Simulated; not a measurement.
An input:

```yaml
crystal:
  lattice:
    - [14.0, 0.0, 0.0]
    - [0.0, 14.4, 0.0]
    - [0.0, 0.0, 14.8]
  atoms:
    - { symbol: Ni, position: [0.5, 0.5, 0.5], spin: 4.0 }
  symmetry: { detect: false, time_reversal: true }
hamiltonian:
  xc: pbe
  pseudopotentials:
    kind: paw
    paw:
      Ni: "pseudopotentials/Ni.paw"
basis:
  ecutwfc: 420
  fft_grid_basis: typed
kpoints:
  mp_grid: { grid: [1, 1, 1], shift: [0, 0, 0] }
magnetization:
  spin_polarized: true
scf:
  occupations: { method: fermi_dirac, width: 0.01 }
output:
  write_density: true
  write_potential: true
  elf: true
  volumetric_format: npy
```

Terminal output

```
Warning: where an SCF of this run starts from atoms to list the orders of its open shells, Ni (site 0, from 0) starts with 2.00 μB on its 3d shell, in the place of the 4.00 μB that the deck gives it: its open shells can hold no more by Hund's first rule. To start from spheres of the given moment, type scf.initial_density.shell_occupations: []
Engine: dft, aarch64-unknown-linux-gnu
Pseudopotentials: kind: paw
Pseudopotential: Ni, paw, valence charge 18, recommended cutoff 420 eV (normal) 
Functional definition: PBE
  parameter kappa = 0.804
  parameter beta = 0.06672455060314922
  exchange = pbe_x(kappa = kappa, mu = beta*pi^2/3)
  correlation = pbe_c(beta = beta)
Crystal: 1 atoms, lattice volume = 2983.680 Å³
Basis set: ecut = 420 eV, 58327 PW (Γ)
Bands: 15, of which v1, the nominal top of the filled ones, is band 9 counted from 1 (8 counted from 0)
Symmetry: 1 space group operations
k-points: 1
Non-local potential: Ni, projectors of the file, l = 0: 3, l = 1: 2, l = 2: 3, l = 3: 1
PAW form: soft (Blöchl's): semilocal exchange-correlation on the pseudo side does not see the compensation charge
PAW one-centre angular grid: Ni, 590 points (default); XC on 64 Gauss nodes
Initial density: superposition of atomic densities (neutral atoms: chi_scale 0, normalization atom)
Starting moments: Σ|m| = 4 μB on 1 of 1 site
Initial wavefunctions: pseudopotential atomic-orbital guess
Functional: x = pbe(κ = 0.804, μ = 0.2195149727645171), c = pbe(β = 0.06672455060314922)
SCF iter   1: F=—  HF=-5833.632244 eV  |F-HF|=—  |Δ(HF+E_count)|=         —  Δρ=1.34e-2 (↑1.10e-3 ↓1.34e-2)  dr2=4.47e0  dr2_m=1.03e0  M=2.000 μB ∫|m|=2.004 μB  β_m=0.30  ethr=3.10e-3  ⟨swp⟩=12.0  Hψ=256  notcnv=0
Mixer restart at iter 1: flushing history
spin=Collinear: Resta preconditioning applied to the charge; magnetization (m = ρ↑ − ρ↓) channel mixes plain (no charge-response kernel on spin).
SCF iter   2: F=—  HF=-5834.906872 eV  |F-HF|=—  |Δ(HF+E_count)|=    1.27e0  Δρ=5.02e-3 (↑5.02e-3 ↓4.20e-3)  dr2=1.43e0  dr2_m=4.76e-3  M=2.000 μB ∫|m|=2.007 μB  β_m=0.26  ethr=3.10e-3  ⟨swp⟩=4.0  Hψ=95  notcnv=0  defer=2
SCF iter   3: F=—  HF=-5834.226714 eV  |F-HF|=—  |Δ(HF+E_count)|=         —  Δρ=4.81e-3 (↑1.37e-3 ↓4.81e-3)  dr2=3.09e-1  dr2_m=2.58e-1  M=2.000 μB ∫|m|=2.009 μB  β_m=0.26  ethr=3.10e-3  ⟨swp⟩=4.0  Hψ=70  notcnv=0  defer=2
Mixer restart at iter 3: flushing history
SCF iter   4: F=—  HF=-5834.470820 eV  |F-HF|=—  |Δ(HF+E_count)|=   2.44e-1  Δρ=3.47e-3 (↑2.22e-3 ↓3.47e-3)  dr2=3.64e-2  dr2_m=1.72e-1  M=2.000 μB ∫|m|=2.029 μB  β_m=0.37  ethr=1.72e-3  ⟨swp⟩=3.0  Hψ=70  notcnv=0  defer=2
SCF iter   5: F=—  HF=-5835.099271 eV  |F-HF|=—  |Δ(HF+E_count)|=         —  Δρ=5.71e-3 (↑1.19e-3 ↓5.71e-3)  dr2=1.52e-1  dr2_m=2.28e-1  M=2.000 μB ∫|m|=2.064 μB  β_m=1.00  ethr=2.02e-4  ⟨swp⟩=2.5  Hψ=51  notcnv=0  defer=2  κ⁻¹=1.0e0(r=1)
...
SCF 1 converged in 33 iterations: F = -5834.963321 eV  dr2 = 8.80e-9
iteration 33: the least curvature of the free energy that was read at this close is 0.001 (0.067 in the run's own bands): near zero (its residual is 0.006), and the free energy falls along no way that was tried (none was if the reading's last walks met no value under 0.05)
at 4 of the mixer's solves, the last at iteration 24, it left a direction of its history that read negative out of its fit and stepped the other way along it
WARN: The output density's exchange-correlation potential varies sharply where the density is thin. Do not read a vacuum level from v_tot or v_xc, or from such a field of the output density. On a cell that repeats whose density bears no net charge and no dipole along the vacuum's axis use v_es (v_loc + v_h of the components); under efield.dipole_correction with no amplitude use v_es + v_field, which holds any external_charges[].barrier, or the levels of the report's work_function block, which leave it out; under a non-zero efield.amplitude the vacuum is tilted and has no level; on a cell that repeats and bears such a dipole with no correction it is tilted too, and efield.dipole_correction with no amplitude gives each side of its ramp a level where efield: is served; in a cell that repeats whose density bears a net charge (total_charge, or a fill off its count) it is curved and has none; of a slab under crystal.periodic whose density bears no net charge use v_es, which has a level on each side, short of where the two are joined; of another it falls or rises all the way out and has none; of a slab beside external_charges read slab_vacuum_level instead, which it has where they leave it neutral. The grid or the basis barely resolves most such structure, and the values can differ between equally converged runs; as a rule a tighter scf.convergence.dr2_threshold does not remove it. Where the density itself ripples (under the LDA too) a higher basis.ecutwfc lessens it. The files hold the spikes' plane waves up to the density's cutoff. Files: v_tot_of_output_density and the like, and their columns of v_z.tsv (output.write_potential); v_xc_of_output_density and the like, and their columns of v_comp_z.tsv (output.write_potential_components). Measured: with its Gaussian average of σ = 0.25 Å subtracted twice, the exchange-correlation potential is over 0.1 eV at 4858 of the grid points where the equally averaged density (valence and model cores) is under 1e-3 e/Å³, and 3.92 eV at the most among them, at an averaged density of 2.3e-4 e/Å³. The input density's (outcome.potential() and, of a run that writes arrays, v_tot and v_xc) is over 0.1 eV, so measured, at 4906 points of its own thin density, 3.92 eV at the most. See output.write_potential in the manual, Limitations
SCF converged after 33 iterations
Magnetization: 2.0000 μB (10.0000 up, 8.0000 down)
Absolute magnetization: 2.0604 μB (∫|ρ↑−ρ↓|, with the PAW one-centre terms)
Spin contamination: 0.0015 ħ² per cell (⟨S²⟩ above its minimum at these occupations)
Per-site moments (μB) at R_I (Å): [(1.999988649529217, 5.775)]
Free energy (F): -5834.963321 eV
Harris-Foulkes:  -5834.963321 eV  (|F-HF|=4.92e-9)
Internal energy: -5834.960205 eV  (E = F + TS)
E sigma→0 (E₀):  -5834.961763 eV
Entropy (-TS):   -0.003117 eV (-3.117 meV/atom)
Fermi energy:    -4.253578 eV
--- Per-component energies (eV) ---
  E_band       = -671.664752
  E_kinetic    = 278.707137
  E_local      = -8215.944494  (includes V_loc(G=0)·N_el)
  E_nonlocal   = 650.856653
  E_hartree    = 3630.714444
  E_xc         = -78.371860
  E_vxc        = -100.399079  (∫ρ·V_xc dr)
  E_paw        = -1641.534084  (= ΣΔE_a)
  E_vpaw       = -546.323072  (= ΣTr[D̂ρ^β])
  E_aug_tail   = 0.000517  (compensation charges beyond the density's cutoff)
  E_ewald      = -459.388518
  E_smearing   = -0.003117  (= −TS)
  E_closure    = -0.000000  (closes the sum)
  Σ components = -5834.963321   (vs F -5834.963321, Δ=0.00e0)
--- Band table (eV) ---
  k-point 0 ↑: bands = ["-107.5760", "-68.8657", "-67.5723", "-67.5513", "-7.1445", "-5.9535", "-5.8334", "-5.7984", "-5.4248", "-4.9722", "-1.0651", "-1.0512", "-0.8092", "-0.1154", "0.5860"]
  k-point 0 ↓: bands = ["-106.1391", "-66.8936", "-66.4992", "-66.3496", "-5.1611", "-5.1172", "-4.5287", "-4.2864", "-4.2208", "-4.0621", "-0.5012", "-0.4114", "-0.2748", "-0.0138", "0.6468"]
```

Launched by

```sh
dft run input.yaml --threads 4 --pin off --max-ram 8192MiB --backend cpu --events-out ev --progress --plain --runs-dir out
```

On 4 threads of Arm Neoverse V1 (shared host) this took about 59 s of wall time and 220 s of CPU time, with 1.6 GiB at the peak.
